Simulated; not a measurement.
## LDA, PBE, PBEsol and r²SCAN on FeN

```xyz
2
Lattice="0.0000 2.1117 2.1117 2.1117 0.0000 2.1117 2.1117 2.1117 0.0000" Properties=species:S:1:pos:R:3 pbc="T T T"
Fe    0.0000    0.0000    0.0000
N     1.0558    1.0558    1.0558
```

Atom numbers follow the list: Fe1, N2.

Conventional cell: a = 4.223 Å, b = 4.223 Å, c = 4.223 Å, α = 90.00°, β = 90.00°, γ = 90.00°. Fe (atom 1) is surrounded by 4 N at 1.83 Å. N (atom 2) is surrounded by 4 Fe at 1.83 Å.

The cell was built from the zincblende type and relaxed in the same program, and has space group F-43m; it needn't be a known or the stable phase.

One fixed cell is solved with several functionals by full-potential LAPW, scalar-relativistically. A positive pressure means that the functional wants a larger cell.

The runs use a Γ-centred 13×13×13 k mesh, Fermi–Dirac smearing of 0.05 eV, basis error target 0.5 meV/atom, spin-polarised from start moments Fe1 3 μB (the moments died away, and the run ended non-magnetic).

(1) One of the runs gave P (GPa) = -9.71, lowest spin-up level at Γ above −25 eV, from the valence-band top or, without a gap, the Fermi level (eV) = -17.18. Which setting was it?
A. LDA
B. PBEsol
C. PBE
D. r²SCAN

## Answers

(1) B. The full set:
| setting | P (GPa) | lowest spin-up level at Γ above −25 eV, from the valence-band top or, without a gap, the Fermi level (eV) |
| --- | --- | --- |
| PBE | -0.13 | -17.23 |
| LDA | -16.65 | -17.00 |
| PBEsol | -9.71 | -17.18 |
| r²SCAN | -5.75 | -18.22 |

Time and hardware: 4 timed runs behind this (inputs of 2 atoms) took 48 s to 1.9 min of wall time each, on one thread of Arm Neoverse V1 (where recorded). Launch command of the longest: `dft run input.yaml --threads 1 --pin off --max-ram 3072MiB --backend cpu --events-out ev --progress --plain --runs-dir out`. Some hosts were shared with other jobs. The program was a development build.
